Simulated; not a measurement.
Input

```yaml
crystal:
  lattice:
    - [-1.513374162, 1.513374162, 1.513374162]
    - [1.513374162, -1.513374162, 1.513374162]
    - [1.513374162, 1.513374162, -1.513374162]
  atoms:
    - { symbol: V, position: [0.0, 0.0, 0.0] }
hamiltonian:
  xc: blyp
  pseudopotentials:
    kind: paw
    paw:
      V: "pseudopotentials/V.paw"
basis:
  ecutwfc: 420
  fft_grid_basis: typed
kpoints:
  mp_grid: { grid: [24, 24, 24], shift: [0, 0, 0] }
magnetization:
  spin_polarized: false
scf:
  occupations: { method: fermi_dirac, width: 0.1 }
output:
  stress: true
```

and its output:

```
Engine: dft, x86_64-unknown-linux-gnu
Pseudopotentials: kind: paw
Pseudopotential: V, paw, valence charge 13, recommended cutoff 420 eV (normal) 
Functional definition: BLYP
  parameter beta = 0.0042
  parameter a = 0.04918
  parameter b = 0.132
  parameter c = 0.2533
  parameter d = 0.349
  exchange = b88_x(beta = beta)
  correlation = lyp_c(a = a, b = b, c = c, d = d)
Crystal: 1 atoms, lattice volume = 13.864 Å³
Basis set: ecut = 420 eV, 249 PW (Γ), exchange–correlation on 36×36×36 points (8 copies of the dense FFT grid, shifted against one another)
Bands: 11, of which v1, the nominal top of the filled ones, is band 7 counted from 1 (6 counted from 0)
Symmetry: 48 space group operations
Space group: Im-3m (ITA 229), of the structure as read, at distance tolerance 2.4e-5 Å
k-points: 413 of 13824
Non-local potential: V, projectors of the file, l = 0: 3, l = 1: 2, l = 2: 3, l = 3: 1
PAW form: soft (Blöchl's): semilocal exchange-correlation on the pseudo side does not see the compensation charge
PAW frozen core: V, regenerated for the run's functional, and the local potential with it (the file was generated under x = pbe(κ = 0.804, μ = 0.2195149727645171), c = pbe(β = 0.06672455060314922))
PAW one-centre angular grid: V, 590 points (default); XC on 64 Gauss nodes
Initial density: superposition of atomic densities (neutral atoms: chi_scale 0, normalization atom), corrected by the library's trained network
Initial wavefunctions: pseudopotential atomic-orbital guess
Functional: x = b88, c = lyp
SCF iter   1: F=—  HF=-2918.972539 eV  |F-HF|=—  |Δ(HF+E_count)|=         —  Δρ=2.22e-2  dr2=6.21e-2  ethr=1.77e-3  ⟨swp⟩=4.1  Hψ=22755  notcnv=0
SCF iter   2: F=—  HF=-2918.960191 eV  |F-HF|=—  |Δ(HF+E_count)|=   1.23e-2  Δρ=1.15e-2  dr2=1.20e-2  ethr=4.78e-4  ⟨swp⟩=3.0  Hψ=12017  notcnv=0  defer=6
SCF iter   3: F=—  HF=-2918.956106 eV  |F-HF|=—  |Δ(HF+E_count)|=   4.09e-3  Δρ=2.09e-3  dr2=2.72e-4  ethr=9.21e-5  ⟨swp⟩=3.0  Hψ=9032  notcnv=0  defer=6
SCF iter   4: F=—  HF=-2918.956192 eV  |F-HF|=—  |Δ(HF+E_count)|=   8.59e-5  Δρ=1.81e-4  dr2=1.45e-6  ethr=2.09e-6  ⟨swp⟩=2.0  Hψ=7220  notcnv=0  defer=6
SCF iter   5: F=—  HF=-2918.956196 eV  |F-HF|=—  |Δ(HF+E_count)|=   4.64e-6  Δρ=2.43e-5  dr2=3.15e-8  ethr=1.11e-8  ⟨swp⟩=2.1  Hψ=5829  notcnv=0  defer=6
SCF iter   6: F=-2918.956196 eV  HF=-2918.956196 eV  |F-HF|=5.09e-11  |Δ(HF+E_count)|=   3.40e-8  Δρ=1.32e-6  dr2=1.57e-10  ethr=2.42e-10  ⟨swp⟩=2.0  Hψ=13714  notcnv=0
SCF 1 converged in 6 iterations: F = -2918.956196 eV  dr2 = 1.57e-10
SCF converged after 6 iterations
Free energy (F): -2918.956196 eV
Harris-Foulkes:  -2918.956196 eV  (|F-HF|=5.09e-11)
Internal energy: -2918.896371 eV  (E = F + TS)
E sigma→0 (E₀):  -2918.926284 eV
Entropy (-TS):   -0.059825 eV (-59.825 meV/atom)
Fermi energy:    16.480751 eV
--- Per-component energies (eV) ---
  E_band       = -144.751586
  E_kinetic    = 336.244748
  E_local      = -918.353679  (includes V_loc(G=0)·N_el)
  E_nonlocal   = -44.929900
  E_hartree    = 421.158693
  E_xc         = -128.270866
  E_vxc        = -162.270167  (∫ρ·V_xc dr)
  E_paw        = -1121.768956  (= ΣΔE_a)
  E_vpaw       = -197.760603  (= ΣTr[D̂ρ^β])
  E_aug_tail   = 0.000254  (compensation charges beyond the density's cutoff)
  E_ewald      = -1462.992547
  E_core_change = 0.015883  (= ΣΔE_core)
  E_smearing   = -0.059825  (= −TS)
  E_closure    = 0.000000  (closes the sum)
  Σ components = -2918.956196   (vs F -2918.956196, Δ=0.00e0)
--- Stress (GPa, compression-positive) ---
        0.048237       0.000000      -0.000000
        0.000000       0.048237      -0.000000
        0.000000       0.000000       0.048237
  P = ⅓ Tr σ = 0.0482 GPa (0.482 kbar)
```

Run time: the BLYP equation of state behind this needed 4.3 s of wall time on one thread (processor not recorded). The program was a development build.
